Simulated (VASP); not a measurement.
# Settings for BaTe: ion-clamped dielectric tensor

BaTe, Fm-3m (no. 225), 2 atoms in the cell. PBE, ion-clamped dielectric tensor and Born charges; PAW potentials Ba_sv, Te (PBE set). VASP 6.6.1.

Wanted: ion-clamped dielectric constant, mean within 1 %; Born charges within 0.02 e.

Geometry: relaxed with this functional.

POSCAR:
```
BaTe
1.0
    0.0000000000      3.5441706565      3.5441706565
    3.5441706565      0.0000000000      3.5441706565
    3.5441706565      3.5441706565      0.0000000000
Ba Te
1 1
Direct
    0.0000000000      0.0000000000      0.0000000000
    0.5000000000      0.5000000000      0.5000000000
```

The series start from k mesh: 6x6x6; Plane-wave cutoff (eV): 290; SCF threshold (eV): 1e-8; Bands in all (NBANDS): default. Each series keeps the choices made before it, and each single choice may use up half of a tolerance.

## k mesh

| k mesh | Ion-clamped dielectric constant, mean | Born charges, largest deviation (e) | Time (s) |
|---|---|---|---|
| 4x4x4 | 6.59 | 0.197 | 37 |
| 6x6x6 | 6.078 | 0.023 | 58 |
| 8x8x8 | 5.999 | 0.003 | 83 |
| 10x10x10 | 5.985 | 0.000 | 124 |
| 12x12x12 | 5.983 | 0.000 | 184 |
| 16x16x16 (reference) | 5.982 | 0.000 | 361 |

Chosen: 8x8x8, the loosest value from which every tighter one stays within half of the tolerance.

## Plane-wave cutoff (eV)

| Plane-wave cutoff (eV) | Ion-clamped dielectric constant, mean | Born charges, largest deviation (e) | Time (s) |
|---|---|---|---|
| 180 | 6.002 | 0.003 | 42 |
| 220 | 6 | 0.000 | 43 |
| 250 | 5.998 | 0.001 | 80 |
| 290 | 5.999 | 0.000 | 83 |
| 350 (reference) | 5.999 | 0.000 | 88 |

Chosen: 180.

## SCF threshold (eV)

| SCF threshold (eV) | Ion-clamped dielectric constant, mean | Born charges, largest deviation (e) | Time (s) |
|---|---|---|---|
| 0.0001 | 6 | 0.001 | 24 |
| 1e-5 | 6.002 | 0.001 | 28 |
| 1e-6 | 6.002 | 0.000 | 37 |
| 1e-7 | 6.002 | 0.000 | 41 |
| 1e-8 (reference) | 6.002 | 0.000 | 42 |

Chosen: 0.0001.

## Empty bands

| Empty bands | Ion-clamped dielectric constant, mean | Born charges, largest deviation (e) | SCF iterations | Time (s) |
|---|---|---|---|---|
| default | 6 | 0.000 | 82 | 24 |
| one | 6 | 0.002 | 93 | 22 |
| many | 6.005 | 0.001 | 76 | 43 |

Chosen: default; no other choice that stays within half of the tolerance saves 30 % of the time.

## All choices together

| Input | Ion-clamped dielectric constant, mean | Born charges, largest deviation (e) | Time (s) |
|---|---|---|---|
| program defaults, k mesh 4x4x4 (naive) | 6.586 | 0.193 | 8.2 |
| chosen settings | 6 | 0.001 | 24 |
| reference settings throughout | 5.983 | 0.000 | 373 |

The tolerance is met.

## The input

INCAR:
```
SYSTEM = BaTe
PREC = Accurate
ENCUT = 180
EDIFF = 1E-4
ISMEAR = 0
SIGMA = 0.02
LREAL = .FALSE.
LASPH = .TRUE.
ALGO = Normal
NELM = 120
LWAVE = .FALSE.
LCHARG = .FALSE.
GGA = PE
LEPSILON = .TRUE.
KPAR = 2
```

KPOINTS:
```
Automatic mesh
0
Gamma
  8 8 8
  0 0 0
```

Commands:
```
cat potpaw_PBE.64/Ba_sv/POTCAR potpaw_PBE.64/Te/POTCAR > POTCAR
mpirun -np 2 vasp_std > vasp.out
```

Limits: there is no spin-orbit coupling, which changes the gap and with it the response; differences of forces, stresses or dipoles magnify SCF noise, so a threshold of 1e-7 eV is safer than a looser one that happens to pass; the cell was relaxed beforehand at a higher cutoff and on a dense mesh; whether these settings would do for relaxing it wasn't tried.

The chosen input took VASP 6.6.1 24 s on 2 cores (Intel Xeon Platinum 8488C (Sapphire Rapids)), a shared host.

## An input that fails: band parallelism (NCORE) with linear response

VASP's message: VASP internal routines have requested a change of the k-point set. Unfortunately, this is only possible if NPAR=number of nodes. Please remove the tag NPAR from the INCAR file and restart the ….

Changes against the starting input:
```
- KPAR = 2
+ KPAR = 1
+ NCORE = 2
```
